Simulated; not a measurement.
Theory: DFT PBE, scalar-relativistic, plane waves, PAW. Cutoff 420 eV, Γ-centred 16×16×16 mesh (6-atom cell), Gaussian smearing of 0.10 eV, no spin polarisation.

The zero of energy is the elements' standard structures at the same level (O₂ as a molecule); no fitted shifts are applied. The references include crystalline Hg.

Problem. Suggest a trial structure for a tetragonal metal made of Cd, Hg and O, with a formation energy near −0.71 eV/atom and a density near 9.34 g/cm³, in a cell of 6 atoms.

Solution. Cd2HgO3, space group I4/mmm (No. 139). Cd is surrounded by 6 O at 2.37–2.44 Å; around Hg lie 6 O at 2.40–2.48 Å; around O on a site of symmetry 4mm lie 5 Cd at 2.37–2.40 Å and 1 Hg at 2.48 Å; O on a site of symmetry 4/mmm has 4 Hg at 2.40 Å and 2 Cd at 2.44 Å.

```
Cd Hg O
1.0
    -1.69808    1.69808    7.29504
     1.69808   -1.69808    7.29504
     1.69808    1.69808   -7.29504
Cd Hg O
2 1 3
Direct
  0.66740 0.66740 0.00000
  0.33260 0.33260 0.00000
  0.00000 0.00000 0.00000
  0.17010 0.17010 0.00000
  0.82990 0.82990 0.00000
  0.50000 0.50000 0.00000
```

| Quantity | Value |
| --- | --- |
| Volume per atom | 14.02 Å³ |
| Density | 9.34 g/cm³ |
| Formation energy | −0.71 eV/atom |
| Gap on the 16×16×16 mesh of the 6-atom cell | 0 eV (a metal) |

The cell was found from a structure generator's guess, not taken from experiment. The answer needn't be unique; the calculation gave this one.

These runs have no spin–orbit coupling, which can matter for Hg. Symmetry constrained the relaxation, so the result can be a saddle point.

Wall time of the runs with 6 atoms in the input, where recorded: PBE single point, 3.1 s; PBE cell relaxation (2 runs), 24 s to 3.8 min each. They ran on one thread of Intel Xeon 6975P-C (Granite Rapids). Launch command: `dft run input.yaml --threads 1 --pin off --max-ram 2560MiB --backend cpu --events-out ev --progress --plain --runs-dir out`. This isn't a like-for-like benchmark. The hosts were shared with other jobs. The program was a development build.
